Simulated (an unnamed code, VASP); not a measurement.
## Two plane-wave programs on Fe

```
Fe
1.0
     2.48328    0.00000    0.00000
    -1.24164    2.15058    0.00000
     0.00000    0.00000    7.99321
Fe
4
Direct
  0.00000 0.00000 0.00000
  0.00000 0.00000 0.50000
  0.33333 0.66667 0.25000
  0.66667 0.33333 0.75000
```

Alike in both runs: task single point; functional PBE; k mesh 17 × 17 × 5; occupations fermi-dirac, width 0.1 eV; no spin polarisation.

|  | VASP | unnamed code |
| --- | --- | --- |
| version | VASP 6.6.1 | unnamed code |
| potentials or method | VASP PAW PBE potentials, release 64 (Fe) | plane waves (420 eV) with PAW, scalar-relativistic |
| plane-wave cutoff (eV) | 520 | 420 |
| valence electrons in the cell | 32 | 64 |

|  | VASP | unnamed code | unnamed code less VASP |
| --- | --- | --- | --- |
| pressure (GPa) | -10.7 | -10.2 | +0.45 |
| largest component of the traceless stress (GPa) | 0.18 | 0.14 | -0.046 |

The functional is the same, so the differences come from potentials, cutoffs and numerics. The two sets of potentials don't hold the same shells in valence.

Caveats: the run has no spin polarisation. Spin polarisation is off, so any magnetic state and its effect on volume and gap are missing.

Run times:

|  | VASP | unnamed code |
| --- | --- | --- |
| wall time | not given | 13 s |
| run on | 1 core | 1 thread |
| processor | Intel Xeon 6975P-C (Granite Rapids) | Intel Xeon Platinum 8259CL (Skylake/Cascade Lake) |
| launch command | `mpirun -np 1 vasp_std > vasp.out` | `dft run input.yaml --threads 1 --pin off --max-ram 3584MiB --backend cpu --events-out ev --progress --plain --runs-dir out` |

Each time is that of a single run on a host shared with other jobs, which can slow it. A time includes anything else that the run computed. The unnamed code was a development build. These times show the scale of the cost.
